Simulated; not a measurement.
# TaTl3Se4: a relaxation

The task: find the equilibrium cell of TaTl3Se4.

Program: an electronic-structure code. Level of theory: DFT PBE+D3(BJ), scalar-relativistic, plane waves, PAW. These are calculated values, not measurements.

It takes space group I-43m (No. 217, cubic). The conventional cell has a = 7.967 Å, b = 7.967 Å, c = 7.967 Å, α = 90.00°, β = 90.00°, γ = 90.00°. Ta (site symmetry -43m) has 4 Se at 2.40 Å as nearest neighbours. Tl (site symmetry -42m) has 4 Se at 3.25 Å as nearest neighbours. Se (site symmetry 3m) is surrounded by 1 Ta at 2.40 Å and 3 Tl at 3.25 Å.

Structure file:

```
Ta Tl Se
1.0
    -3.98353    3.98353    3.98353
     3.98353   -3.98353    3.98353
     3.98353    3.98353   -3.98353
Ta Tl Se
1 3 4
Direct
  0.00000 0.00000 0.00000
  0.50000 0.00000 0.50000
  0.00000 0.50000 0.50000
  0.50000 0.50000 0.00000
  0.65160 0.65160 0.65160
  0.00000 0.34840 0.00000
  0.34840 0.00000 0.00000
  0.00000 0.00000 0.34840
```

The structure comes from the Materials Project (structure only).

The structure above is the start of the run; the results belong to its end.

| quantity | value |
| --- | --- |
| relaxed cell (conventional) | a = 8.081 Å, b = 8.081 Å, c = 8.081 Å, α = 90.00°, β = 90.00°, γ = 90.00° |
| space group (0.01 Å) | I-43m (No. 217) |
| volume | 32.98 Å³/atom |
| gap on the mesh | 2.25 eV |

The cell grew by 4.4 % in volume on relaxing. These runs have no spin-orbit coupling; with Ta, Tl it would split and shift bands. Near these geometries the D3 coefficients change with coordination, as the log warns; steps in energy, slope or pressure can stem from that.

The gaps are Kohn-Sham values of a semilocal functional, not quasiparticle or optical gaps. Such gaps usually fall short of the measured ones; spin-orbit coupling, left out here, narrows gaps with Tl, so the two errors partly cancel.

**Question.** Which input and command would start the relaxation behind these results?

A: The one used for the relaxation. It is one of several that fit.

input.yaml reads:

```yaml
crystal:
  lattice:
    - [-3.9835306332, 3.9835306332, 3.9835306332]
    - [3.9835306332, -3.9835306332, 3.9835306332]
    - [3.9835306332, 3.9835306332, -3.9835306332]
  atoms:
    - { symbol: Ta, position: [0.0, 0.0, 0.0] }
    - { symbol: Tl, position: [0.5, 0.0, 0.5] }
    - { symbol: Tl, position: [0.0, 0.5, 0.5] }
    - { symbol: Tl, position: [0.5, 0.5, 0.0] }
    - { symbol: Se, position: [0.65159759, 0.65159759, 0.65159759] }
    - { symbol: Se, position: [0.0, 0.34840241, 0.0] }
    - { symbol: Se, position: [0.34840241, 0.0, 0.0] }
    - { symbol: Se, position: [0.0, 0.0, 0.34840241] }
basis:
  ecutwfc: 420
kpoints:
  mp_grid: { grid: [6, 6, 6] }
hamiltonian:
  xc: pbe
  dispersion: d3bj
scf:
  occupations: { method: gaussian, width: 0.02 }
output:
  forces: true
  stress: true
  eigenvalues: true
  write_density: true
  write_potential: true
  elf: true
  volumetric_format: npy
relax:
  adjacent_minimum: "off"
  f_tol: 0.005
  max_steps: 80
  cell: { stress_tol: 0.05 }
```

Launch:

```
$ dft run input.yaml --threads 4 --pin off --max-ram 9216MiB --backend cpu --events-out ev --progress --plain --runs-dir out
```

Wall times with 8 atoms in the input: PBE+D3(BJ) single point, 2.4 s; PBE+D3(BJ) cell relaxation, 62 s. They ran on 4 threads of Arm Neoverse V2. Each time covers all that its run computed. The hosts were shared, and the program was a development build.
